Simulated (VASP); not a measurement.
The system is GePd.

```
Ge Pd
1.0
     2.88686    0.00000    0.00000
     0.00000    2.88686    0.00000
     0.00000    0.00000    4.05574
Ge Pd
1 1
Direct
  0.50000 0.50000 0.50000
  0.00000 0.00000 0.00000
```

The cell was built by a generator and needn't be a form met in nature.

- Program: VASP 6.6.1
- Task: relaxation of cell and atoms
- Functional: PBE
- Potentials or basis: VASP PAW PBE potentials, release 64 (Ge_d, Pd)
- Cutoff: 520 eV
- k mesh: 7 × 7 × 5
- Occupations: gaussian, width 0.15 eV
- Spin: no spin polarisation

At the start: pressure -4.9 GPa; volume 16.90 Å³/atom.

Where does the relaxation end?

Over 16 steps the energy falls by 137.0 meV/atom and the volume is 16.12 Å³/atom (-4.6 %); space group P4/mmm (No. 123, to 0.05 Å).

The path:
```csv
step,energy change (eV),largest force (eV/Å),pressure (GPa),volume (Å³)
1,0.0000,0.0000,-4.86,33.80
2,-0.0786,0.0000,3.89,31.33
3,-0.0786,0.0000,3.14,31.35
4,-0.1478,0.0000,2.22,31.54
5,-0.2556,0.0000,2.13,31.54
6,-0.2610,0.0000,4.25,31.25
7,-0.1805,0.0000,-10.32,35.02
8,-0.2700,0.0000,-0.86,32.30
9,-0.2705,0.0000,-0.58,32.05
10,-0.2679,0.0000,2.58,31.65
11,-0.2702,0.0000,1.78,31.94
12,-0.2704,0.0000,-0.51,32.01
13,-0.2703,0.0000,0.77,31.98
14,-0.2704,0.0000,1.23,31.99
15,-0.2742,0.0000,-1.88,32.28
16,-0.2740,0.0000,-0.37,32.24
```

Final structure:
```cif
data_structure
_symmetry_space_group_name_H-M 'P 1'
_symmetry_Int_Tables_number 1
_cell_length_a 3.2443
_cell_length_b 3.2443
_cell_length_c 3.0632
_cell_angle_alpha 90.000
_cell_angle_beta 90.000
_cell_angle_gamma 90.000
_cell_volume 32.24
loop_
_atom_site_label
_atom_site_type_symbol
_atom_site_fract_x
_atom_site_fract_y
_atom_site_fract_z
_atom_site_occupancy
Ge1 Ge 0.50000 0.50000 0.50000 1
Pd1 Pd 0.00000 0.00000 0.00000 1
```

Time and hardware: the PBE cell relaxation behind this (2 atoms in its input) took 24 s of wall time on 2 MPI ranks of Intel Xeon Platinum 8488C (Sapphire Rapids). The command was `mpirun -np 2 vasp_std > vasp.out`. The host was shared, so the time is rough.
